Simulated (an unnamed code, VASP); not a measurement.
**Two plane-wave programs on Fe**

```
Fe
1.0
     0.00000    2.51451    2.51451
     2.51451    0.00000    2.51451
     2.51451    2.51451    0.00000
Fe
2
Direct
  0.12500 0.12500 0.12500
  0.87500 0.87500 0.87500
```

The cell was built by a generator and needn't be a form met in nature.

Alike in both runs: task relaxation of cell and atoms; functional PBEsol; k mesh 11 × 11 × 11; occupations fermi-dirac, width 0.1 eV; no spin polarisation.

|  | VASP | unnamed code |
| --- | --- | --- |
| version | VASP 6.6.1 | unnamed code |
| potentials or method | VASP PAW PBE potentials, release 64 (Fe) | plane waves (420 eV) with PAW, scalar-relativistic |
| plane-wave cutoff (eV) | 600 | 420 |
| valence electrons in the cell | 16 | 32 |

|  | VASP | unnamed code | unnamed code less VASP |
| --- | --- | --- | --- |
| relaxed volume (Å³/atom) | 13.74 | 13.88 | +0.146 |
| relaxed cell length with the largest relative difference (Å) | 3.387 | 3.399 | +0.0120 |
| energy change over the relaxation (meV/atom) | -139 | -124 | +15.1 |

The two sets of potentials don't hold the same shells in valence. The unnamed code warned: «pseudo_functional_mismatch».

Caveats: the PAW data sets were made with another functional, which shifts forces and pressure a little (VASP); the run has no spin polarisation. Spin polarisation is off, so any magnetic state and its effect on volume and gap are missing.

How long it took:

- unnamed code: 5.7 s of wall time on 2 threads of an Intel Xeon Platinum 8375C (Ice Lake).

Each run was timed once on a host shared with other jobs, which can slow it. The unnamed code's time covers its whole relaxation, of 5 steps. The unnamed code was a development build. These times show the scale of the cost.
